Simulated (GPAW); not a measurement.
CuO:

```
Cu O
1.0
     3.42205    0.00000    0.00000
     0.00000    3.42205    0.00000
     0.00000    0.00000    4.26046
Cu O
2 2
Direct
  0.00000 0.50000 0.00000
  0.50000 0.00000 0.50000
  0.00000 0.00000 0.25000
  0.00000 0.00000 0.75000
```

Measurements of this composition are mostly on another form, of space group No. 15.

Program: GPAW 26.7.0. Alike in all runs: task band structure; no spin polarisation; cell as given; k mesh 6 × 6 × 5; cutoff (eV) 800; smearing fermi-dirac 0.05 eV.

Q: Order these runs on this cell by their pressure, lowest first.
A. level PBE; potentials or basis GPAW PAW data sets (gpaw-data 1.2.1), pw
B. level BLYP; potentials or basis PAW data sets generated in the run's folder for this functional, pw; eigensolver davidson
C. level LDA; potentials or basis the program's PAW data sets (release 1.2.1) made for this functional, pw
D. level r2SCAN; potentials or basis GPAW PAW data sets (gpaw-data 1.2.1), pw

A: C (-13.2 GPa), D (-6.5 GPa), A (-1.7 GPa), B (2.1 GPa).

Caveats: with this Cu data set, volumes or pressures lay over 1.5 % or 2 GPa off other programs in two to four cells of ten; the run has no spin polarisation; the PAW data sets were made with another functional, which shifts forces and pressure a little (some runs).

Wall-clock times with 4 atoms in the input: PBE band structure, 3.5 min; BLYP band structure, 3.7 min; LDA band structure, 4.1 min; r2SCAN band structure, 9.4 min. They ran on one thread of Intel Xeon Platinum 8259CL (Skylake/Cascade Lake). The times give a sense of scale, and aren't a controlled comparison. The hosts were shared with other jobs.
